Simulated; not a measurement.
`N[SiH2]F` + `CC(=O)O` → `CC(=O)O[SiH2]F` + NH₃ at 500 K and 1 bar (ligand exchange at the Si–N bond).

Program: an electronic-structure code. Geometries: PBE0-D4/def2-TZVP. ΔE: electronic, gas phase. CCSD(T)/CBS adds triple-zeta CCSD(T) − MP2 to the extrapolated MP2 energy (def2 sets, frozen cores). This one scheme is used for every species. One conformer a species, not always the lowest.

```csv
species,CCSD(T)/CBS energy (Eh),H − E (kJ/mol),S (J/(mol·K))
`N[SiH2]F`,-446.07709,152.9,325.1
`CC(=O)O`,-228.87529,193.9,329.7
`CC(=O)O[SiH2]F`,-618.45411,238.8,424.6
NH₃,-56.50880,108.2,211.8
```

H − E and S are ideal-gas, rigid-rotor, harmonic terms from PBE0-D4/def2-TZVP, for one conformer and one mirror image of each species. 1 Eh = 2625.50 kJ/mol, R = 8.31446 J/(mol·K).

Q: By hand: ΔE, ΔH, ΔS and ΔG.

A: ΔE = (-618.45411) + (-56.50880) − (-446.07709) − (-228.87529) = -0.01053 Eh = -27.6 kJ/mol. Δ(H − E) = 238.8 + 108.2 − 152.9 − 193.9 = 0.2, so ΔH = -27.4 kJ/mol. ΔS = 424.6 + 211.8 − 325.1 − 329.7 = -18.4 J/(mol·K). ΔG = -27.4 − 500 × (-18.4)/1000 = -18.2 kJ/mol.

Q: By hand: the equilibrium constant, and the temperature at which ΔG would vanish if ΔH and ΔS stayed fixed.

A: log₁₀ K = −ΔG/(RT ln 10) = 1.9. ΔG = 0 at ΔH/ΔS = 1489 K, though so small a ΔS makes that figure unsure.

TΔS isn't small against ΔH here. A doubt of 5 kJ/mol in ΔE shifts log₁₀ K by 0.5 here. Other conformers and mirror images would add mixing entropy, several J/(mol·K) or more a flexible species. These are equilibria of isolated gas molecules and say nothing of rates. Largest T1 diagnostic: 0.015 (customary marks: 0.02 for closed shells, 0.045 for open ones).

Wall-clock times of runs on species here (4 to 11 atoms): PBE0-D4/def2-TZVP relaxation (4 runs), 2.4 to 55 s each; PBE0-D4/def2-TZVP vibrational analysis (4 runs), 7.5 s to 4.9 min each. They ran on 2 to 4 threads of AMD EPYC 7R13 or Arm Neoverse N1 (where recorded). Some hosts were shared, and the program was a development build.
